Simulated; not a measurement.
All numbers below come from DFT PBE, scalar-relativistic, plane waves, PAW. All cells share a 420 eV cutoff and Γ-centred k meshes spaced at most about 0.3 Å⁻¹ (2π included). No spin polarisation in the final relaxations.

These are static total energies at zero pressure.

Two forms of HfTi3O8 were relaxed alike.

A.

```
Hf Ti O
1.0
     2.73798   -2.73862    0.00000
     2.73798    2.73862    0.00000
    -0.01490    0.00000    9.89572
Hf Ti O
1 3 8
Direct
  0.87369 0.12631 0.50000
  0.36182 0.63818 0.00000
  0.87193 0.59624 0.23693
  0.40376 0.12807 0.76307
  0.37657 0.12636 0.96174
  0.87311 0.62648 0.44017
  0.37486 0.62728 0.80020
  0.87295 0.12822 0.27932
  0.87364 0.62343 0.03826
  0.37352 0.12689 0.55983
  0.37272 0.62514 0.19980
  0.87178 0.12705 0.72068
```

B.

```
Hf Ti O
1.0
     3.44807    0.00000    0.00000
     0.00000    3.44807    0.00000
     0.00000    0.00000   10.58730
Hf Ti O
1 3 8
Direct
  0.50000 0.50000 0.50000
  0.50000 0.50000 0.00000
  0.00000 0.00000 0.75393
  0.00000 0.00000 0.24607
  0.00000 0.50000 0.07912
  0.00000 0.50000 0.59369
  0.50000 0.00000 0.16629
  0.50000 0.00000 0.67293
  0.50000 0.00000 0.92088
  0.50000 0.00000 0.40631
  0.00000 0.50000 0.83371
  0.00000 0.50000 0.32707
```

Task: Which would you expect to be lower, and how large is the difference?

Result: A is lower, by 137 meV/atom. A has Hf and Ti ordered on anatase sites, space group C2 (No. 5), 12.4 Å³/atom and a gap of 2.25 eV on its mesh; B has Hf and Ti ordered on fluorite sites, space group P-4m2 (No. 115), 10.5 Å³/atom and a gap of 2.42 eV. Counting O atoms around Hf and Ti (those within 1.25 times the shortest such distance or 1.15 times the sum of covalent radii, 1.27 where that leaves under three; a plus sign parts nearer from farther groups), A has Hf 6, Ti 6 and B has Hf 4+4, Ti 4+4. The lower one is the more open, so pressure narrows the difference. Both come from invented guesses.

Spin–orbit coupling, which can matter for Hf, is left out. Kohn–Sham gaps at this level usually fall short of measured ones. Cells relaxed within their symmetry can be saddle points. The C2 cell of HfTi3O8 came from shaking the P-4m2 one.

Time and hardware: of two of the runs behind this (PBE cell relaxation; inputs of 12 atoms), the shorter took 40 s of wall time and the longer 4 min, on 4 threads of Intel Xeon at 2.5 GHz (Skylake/Cascade Lake). Launch command: `dft run input.yaml --threads 4 --pin off --max-ram 8192MiB --backend cpu --events-out ev --progress --plain --runs-dir out`. The hosts were shared, so the times are rough. The program was a development build.
